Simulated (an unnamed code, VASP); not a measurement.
# GaN (F-43m): VASP beside the unnamed code, part 2 of 2

One calculation is typed for both programs; each brings its own data sets. How far apart do they land? The cell is taken from a series of runs on this material, whose earlier steps may have relaxed, scaled, displaced or heated it; both programs get it as it stands.

VASP 6.6.1 and the unnamed code.

So far. Step 2 (VASP: single point, r2SCAN): The run ends at a pressure of 1.15 GPa.

## 3. The unnamed code: single point, r2SCAN

Level of this step: the unnamed code beside VASP: Kohn-Sham DFT, plane waves, r2SCAN (unnamed code).

The unnamed code runs on its PAW soft_1 files.

The same cell, functional, mesh and smearing now go to the unnamed code.

input.yaml reads:

```yaml
crystal:
  lattice:
    - [0.0, 2.24909695, 2.24909695]
    - [2.24909695, 0.0, 2.24909695]
    - [2.24909695, 2.24909695, 0.0]
  atoms:
    - { symbol: Ga, position: [0.0, 0.0, 0.0] }
    - { symbol: "N", position: [0.25, 0.25, 0.25] }
basis:
  ecutwfc: 500.0
  ecutrho_ratio: 4
  xc_grid: 2
  fft_grid_basis: typed
  precision: f64
kpoints:
  mp_grid: { grid: [6, 6, 6], shift: [0.5, 0.5, 0.5] }
  band_path: { path: [VBM, CBM], npoints: 1 }
hamiltonian:
  xc: r2scan
  pseudopotentials:
    kind: paw
    paw:
      folder: soft_1
      "N": "soft_1/N.paw"
      Ga: "soft_1/Ga.paw"
scf:
  max_iter: 80
  self_checks: high
  occupations: { method: fermi_dirac, width: 0.01 }
output:
  forces: true
checkpoint:
  write: "../host.semi.run"
  compress: false
  write_wavefunctions: true
  write_every: 100000
```

On the command line:

```
$ dft run input.yaml --threads 32 --pin off --max-ram 84787MiB --backend cuda --events-out ev --progress --plain --runs-dir out --max-vram 78GiB
```

Numbers of over 12 decimals in the logs are rounded to 6 here.

What it wrote:

```text
Warning: crystal.symmetry: narrowed to the stabiliser of the k-point mesh — unitary ops 24 → 6; excluded 18 operations that carry a point of the 6×6×6 mesh (shift [0.5, 0.5, 0.5]) off the mesh (the run samples exactly the mesh kpoints.mp_grid names, as under crystal.symmetry.detect: false, and its converged state has the mesh's symmetry, not the crystal's; ε∞, the Born charges and the force constants of a linear resp
Engine: dft, aarch64-unknown-linux-gnu
Pseudopotentials: kind: paw
Pseudopotential: Ga, paw, valence charge 13, recommended cutoff 500 eV (meta_gga), soft_1/Ga.paw
Pseudopotential: N, paw, valence charge 5, recommended cutoff 500 eV (meta_gga), soft_1/N.paw
Functional definition: r2SCAN
  parameter k0 = 0.174
  parameter k1 = 0.065
  parameter a1 = 4.9479
  exchange = r2scan_x(k0 = k0, k1 = k1, a1 = a1)
  correlation = r2scan_c
device memory: the entry about to start is reckoned to put 0.5 GiB on a device that reports 183.5 GiB free (of which the cap on the GPU budget leaves the run 78.0 GiB)
GPU FFT provider: cuFFT
GPU libraries: cuBLAS 13.8.1, cuFFT 12.4.0, cuSOLVER 12.3.2
Crystal: 2 atoms, lattice volume = 22.754 Å³
Basis set: ecut = 500 eV, 561 PW (Γ), exchange–correlation on 48×48×48 points (8 copies of the dense FFT grid, shifted against one another)
Bands: 13, of which v1, the nominal top of the filled ones, is band 9 counted from 1 (8 counted from 0)
Symmetry: 6 space group operations
k-points: 28 of 216 (time reversal used)
Non-local potential: Ga, projectors of the file, l = 0: 2, l = 1: 2, l = 2: 3, l = 3: 1
Non-local potential: N, projectors of the file, l = 0: 2, l = 1: 2, l = 2: 1
PAW form: soft (Blöchl's): semilocal exchange-correlation on the pseudo side does not see the compensation charge
PAW frozen core: Ga, regenerated for the run's functional (the file was generated under x = pbe(κ = 0.804, μ = 0.219515), c = pbe(β = 0.066725))
PAW frozen core: N, regenerated for the run's functional (the file was generated under x = pbe(κ = 0.804, μ = 0.219515), c = pbe(β = 0.066725))
PAW one-centre angular grid: Ga, 590 points (default); XC on 160 Gauss nodes
PAW one-centre angular grid: N, 302 points (default); XC on 160 Gauss nodes
Initial density: superposition of atomic densities (chi_scale 0.1, normalization cell, long waves kept (reshape's long-wave potential 0.00 eV rms))
Initial wavefunctions: pseudopotential atomic-orbital guess
GPU buffer pool allocated for 13824 grid points (all kernels)
GPU transforms: local potential and band sums: pruned to the plane-wave sphere, on 24×24×24
Functional: x = r2scan, c = r2scan; τ floored in thin density (d = 2e-4 eV/Å³)
SCF iter   1: F=—  HF=-4176.851873 eV  |Δ(HF+E_count)|=         —  Δρ=1.16e-1  dr2=2.46e0  dr2_τ=2.86e-1  Hψ=1857
preconditioner: auto → none  [insulator: Δε(μ)=3.370 eV  Ē_g=20.242 eV  σ=0.010 eV  W_gap=1.00  n_scr=8 (ndim 8)  ℏωp=33.0 eV  f_vac=0.000  D(μ)=0.00/eV (n_scr^D=0)  ε∞_Penn≈3.7]
SCF iter   2: F=—  HF=-4176.406431 eV  |Δ(HF+E_count)|=   4.45e-1  Δρ=5.47e-2  dr2=3.28e-1  dr2_τ=9.40e-2  Hψ=964
SCF iter   3: F=—  HF=-4176.379142 eV  |Δ(HF+E_count)|=   2.73e-2  Δρ=2.09e-2  dr2=5.22e-2  dr2_τ=4.77e-3  Hψ=711
SCF iter   4: F=—  HF=-4176.381010 eV  |Δ(HF+E_count)|=   1.87e-3  Δρ=1.34e-2  dr2=1.72e-2  dr2_τ=2.48e-4  Hψ=700
SCF iter   5: F=—  HF=-4176.376371 eV  |Δ(HF+E_count)|=   4.64e-3  Δρ=2.79e-3  dr2=7.10e-4  dr2_τ=1.65e-5  Hψ=700
SCF iter   6: F=—  HF=-4176.376241 eV  |Δ(HF+E_count)|=   1.29e-4  Δρ=4.07e-4  dr2=1.43e-5  dr2_τ=2.55e-7  Hψ=706
SCF iter   7: F=—  HF=-4176.376244 eV  |Δ(HF+E_count)|=   2.54e-6  Δρ=3.11e-5  dr2=1.37e-7  dr2_τ=1.85e-9  Hψ=560
SCF iter   8: F=-4176.376244 eV  HF=-4176.376244 eV  |Δ(HF+E_count)|=   2.72e-8  Δρ=3.13e-6  dr2=1.71e-9  dr2_τ=2.49e-11  Hψ=1674
SCF 1 converged in 8 iterations: F = -4176.376244 eV  dr2 = 1.71e-9
  greatest PAW one-centre occupation: 0.994 electrons in one spin orbital (limit 2), on the Ga atom at site 0 (counted from 0), in its partial waves of l = 2
device memory: the entry about to start is reckoned to put 0.6 GiB on a device that reports 182.3 GiB free (of which the cap on the GPU budget leaves the run 78.0 GiB)
NSCF: frozen V_eff on 28 k-points, pencils in batches of 32, up to order 52
the band table was solved once the SCF had ended and its energy, with any forces and stress, was formed, with the checks that follow a solve (1928 applications of the Hamiltonian). They found nothing against the state; the energy, forces and stress were not computed again (output.eigenvalues in the input reference)
device memory: the entry about to start is reckoned to put 0.4 GiB on a device that reports 182.3 GiB free (of which the cap on the GPU budget leaves the run 78.0 GiB)
NSCF: frozen V_eff on 32 k-points, pencils in batches of 32, up to order 60
device memory: the entry about to start is reckoned to put 0.4 GiB on a device that reports 182.3 GiB free (of which the cap on the GPU budget leaves the run 78.0 GiB)
NSCF: frozen V_eff on 32 k-points, pencils in batches of 32, up to order 60
device memory: the entry about to start is reckoned to put 0.4 GiB on a device that reports 182.3 GiB free (of which the cap on the GPU budget leaves the run 78.0 GiB)
NSCF: frozen V_eff on 32 k-points, pencils in batches of 32, up to order 60
device memory: the entry about to start is reckoned to put 1.3 GiB on a device that reports 182.3 GiB free (of which the cap on the GPU budget leaves the run 78.0 GiB)
NSCF: frozen V_eff on 5 k-points
device memory: the entry about to start is reckoned to put 0.8 GiB on a device that reports 182.3 GiB free (of which the cap on the GPU budget leaves the run 78.0 GiB)
NSCF: frozen V_eff on 3 k-points
device memory: the entry about to start is reckoned to put 0.8 GiB on a device that reports 182.3 GiB free (of which the cap on the GPU budget leaves the run 78.0 GiB)
NSCF: frozen V_eff on 3 k-points
device memory: the entry about to start is reckoned to put 0.8 GiB on a device that reports 182.3 GiB free (of which the cap on the GPU budget leaves the run 78.0 GiB)
NSCF: frozen V_eff on 3 k-points
device memory: the entry about to start is reckoned to put 0.8 GiB on a device that reports 182.3 GiB free (of which the cap on the GPU budget leaves the run 78.0 GiB)
NSCF: frozen V_eff on 3 k-points
device memory: the entry about to start is reckoned to put 0.8 GiB on a device that reports 182.3 GiB free (of which the cap on the GPU budget leaves the run 78.0 GiB)
NSCF: frozen V_eff on 3 k-points
device memory: the entry about to start is reckoned to put 0.8 GiB on a device that reports 182.3 GiB free (of which the cap on the GPU budget leaves the run 78.0 GiB)
NSCF: frozen V_eff on 3 k-points
device memory: the entry about to start is reckoned to put 0.5 GiB on a device that reports 182.3 GiB free (of which the cap on the GPU budget leaves the run 78.0 GiB)
NSCF: frozen V_eff on 2 k-points
SCF converged after 8 iterations
Free energy (F): -4176.376244 eV
Harris-Foulkes:  -4176.376244 eV  (|F-HF|=6.09e-11)
Internal energy: -4176.376244 eV  (E = F + TS)
E sigma→0 (E₀):  -4176.376244 eV
Fermi energy:    10.822864 eV
--- Per-component energies (eV) ---
  E_band       = -15.183935
  E_kinetic    = 240.484934
  E_local      = -1412.518393  (includes V_loc(G=0)·N_el)
  E_nonlocal   = -53.043584
  E_hartree    = 897.212197
  E_xc         = -115.858366
  E_vxc        = -140.032613  (∫ρ·V_xc dr)
  E_paw        = -2141.427319  (= ΣΔE_a)
  E_vpaw       = -452.137068  (= ΣTr[D̂ρ^β])
  E_aug_tail   = 0.000016  (compensation charges beyond the density's cutoff)
  E_vtau       = 7.638828  (kinetic-family band-sum trace: ∫τ·v_τ [+ j·A + Jᵃ·Aᵃ] dr)
  E_ewald      = -1590.543099
  E_core_change = -0.682630  (= ΣΔE_core)
  E_smearing   = -0.000000  (= −TS)
  E_closure    = 0.000000  (closes the sum)
  Σ components = -4176.376244   (vs F -4176.376244, Δ=0.00e0)
--- Forces (eV/Å), atoms counted from 1 ---
  atom   1  Ga    -0.00032870    -0.00032870    -0.00032870
  atom   2  N      0.00032938     0.00032938     0.00032938
  max |Σ_I F_I| component: 6.82e-7 eV/Å
--- Band table (eV; the first three rows and the last of 28) ---
  k-point 0: bands = [... 5 lower, -4.0857, 8.6330, 9.3719, 9.3719, 12.2669, 20.1478, 20.6402, 20.6402]
  k-point 1: bands = [... 5 lower, -4.0621, 6.5021, 8.5397, 9.1964, 13.8708, 19.1512, 20.7456, 21.0104]
  k-point 2: bands = [... 5 lower, -3.4436, 3.5730, 8.0053, 8.6572, 14.9806, 18.5898, 20.4564, 20.8612]
  k-point 27: bands = [... 5 lower, -2.7812, 2.7125, 6.8865, 8.1113, 16.0340, 17.5794, 20.5371, 21.3337]
```

Elapsed: 1.9 s, on 1 × NVIDIA GB200 (shared by up to 2 runs) with 32 threads of Arm Neoverse V2, shared host; peak memory 1.1 GiB.

The column dr2 measures how far the density is from self-consistency, as an energy; F and HF (Harris–Foulkes) agree once it is small.

## 4. Side by side

Known differences besides the potentials themselves: VASP keeps PBE cores, the unnamed code makes them for the functional; the cutoff is 500 eV in the unnamed code and 580 eV in VASP. Total energies have different zeros and are not compared.

Both answers:

```tsv
quantity	unnamed code	VASP	difference
gap on the k mesh (eV)	2.895	2.885	+0.010
```

A gap on the mesh is an upper bound, since the band edges may lie between its points.

## 5. Summary of results

```json
{
 "difference in gap on the k mesh (single point, r2SCAN)": "0.010 eV"
}
```

What this shows: The difference in gap on the k mesh is 0.010 eV (single point, r2SCAN), within the 0.08 eV picked in this series as the mark of a large difference. 1 further pair of this series is not shown here. Such differences can come from data sets, numerical settings and the points named under the comparisons, not from the functional's error against experiment.

[Lines on the potential files, build, host, timing and source positions are cut from VASP's logs without a mark.]

[Logs are printed without paths, hosts, clocks, repeated set-up lines and the standing remarks that a program may print on its own settings, such as how far it seeks lower states.]

[Hosts, paths, dates, database ids (printed as entryN), source tags and the programs' standing remarks are cut or masked in the printed files.]

[VASP runs that did not converge can be left out without a line of their own.]
